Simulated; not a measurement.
Li2H5Ir: a bulk modulus from differences

The cell was found from a structure generator's guess, not taken from experiment.

Computed with DFT PBE, scalar-relativistic, plane waves, PAW. Cutoff 420 eV, Γ-centred 8×8×12 mesh (8-atom cell), Gaussian smearing of 0.10 eV, no spin polarisation.

```cif
data_structure
_symmetry_space_group_name_H-M 'P 1'
_symmetry_Int_Tables_number 1
_cell_length_a 4.8125
_cell_length_b 4.8125
_cell_length_c 3.2644
_cell_angle_alpha 90.000
_cell_angle_beta 90.000
_cell_angle_gamma 90.000
_cell_volume 75.60
loop_
_atom_site_label
_atom_site_type_symbol
_atom_site_fract_x
_atom_site_fract_y
_atom_site_fract_z
_atom_site_occupancy
Li1 Li 0.00000 0.50000 0.50000 1
Li2 Li 0.50000 0.00000 0.50000 1
H1 H 0.00000 0.00000 0.50000 1
H2 H 0.24663 0.24663 0.00000 1
H3 H 0.75336 0.24663 0.00000 1
H4 H 0.75336 0.75336 0.00000 1
H5 H 0.24663 0.75336 0.00000 1
Ir1 Ir 0.00000 0.00000 0.00000 1
```

The cell was set to several volumes, with shape and atoms relaxed at each where symmetry leaves them free. Pressure is positive in compression, and energies count from the lowest row.

| row | V (Å³/atom) | P (GPa) | ΔE (meV/atom) | gap on mesh (eV) |
| --- | --- | --- | --- | --- |
| 1 | 8.316 | 5.61 | 18.2 | 0.00 |
| 2 | 8.600 | 3.88 | 9.8 | 0.00 |
| 3 | 8.883 | ? | ? | ? |
| 4 | 9.167 | 1.12 | 1.1 | 0.00 |
| 5 | 9.450 | 0.00 | 0.0 | 0.00 |
| 6 | 9.734 | -0.98 | 0.8 | 0.05 |
| 7 | 10.017 | -1.83 | 3.2 | 0.14 |
| 8 | 10.395 | -2.82 | 8.7 | 0.25 |

Question: Find B = −V·ΔP/ΔV from rows 4 and 6 and from rows 1 and 2, and from the two its slope B′ and its value B0 at zero pressure.

Answer: Rows 4 and 6 give −(9.167 + 9.734)/2 × (-0.98 − (1.12))/(9.734 − 9.167) = 35.0 GPa at a mean pressure of 0.07 GPa. Rows 1 and 2 give −(8.316 + 8.600)/2 × (3.88 − (5.61))/(8.600 − 8.316) = 51.5 GPa at a mean pressure of 4.75 GPa. So B′ = (51.5 − 35.0)/(4.75 − (0.07)) = 3.53 and B0 = 35.0 − 3.53 × (0.07) = 34.8 GPa. A third-order Birch–Murnaghan fit to all the energies gives B0 = 34.7 GPa and B′ = 3.5.

Question: Estimate the pressure and energy of row 3.

Answer: From row 5, V0 = 9.450 × (1 + (0.00)/34.8) = 9.450 Å³/atom. Murnaghan's form P = (B0/B′)·[(V0/V)^B′ − 1] gives (34.8/3.53) × [(9.450/8.883)^3.53 − 1] = 2.41 GPa; the computed pressure is 2.40 GPa, so the estimate is off by +0.01 GPa. The work of compression from row 4, with the mean of the two pressures, gives ΔE = 1.1 + (2.41 + 1.12)/2 × (9.167 − 8.883)/160.2 × 1000 = 4.2 meV/atom (1 eV/Å³ = 160.2 GPa); the computed value is 4.2 meV/atom. It has no gap on its mesh.

These runs have no spin–orbit coupling, which can matter for Ir. The zero gap may come from the functional, which often closes small gaps, or the cell may be a true semimetal. All volumes keep the k mesh of the relaxed cell. A structure relaxed within its symmetry needn't be a true minimum.

Wall times with 8 atoms in the input, where recorded: PBE cell relaxation, 6.9 s; PBE fixed-volume relaxation (7 runs), 9.6 to 12 s each. They ran on 4 threads of Arm Neoverse V1. Launch command: `dft run input.yaml --threads 4 --pin off --max-ram 8192MiB --backend cpu --events-out ev --progress --plain --runs-dir out`. Each time covers all that its run computed. The hosts were shared, and the program was a development build.
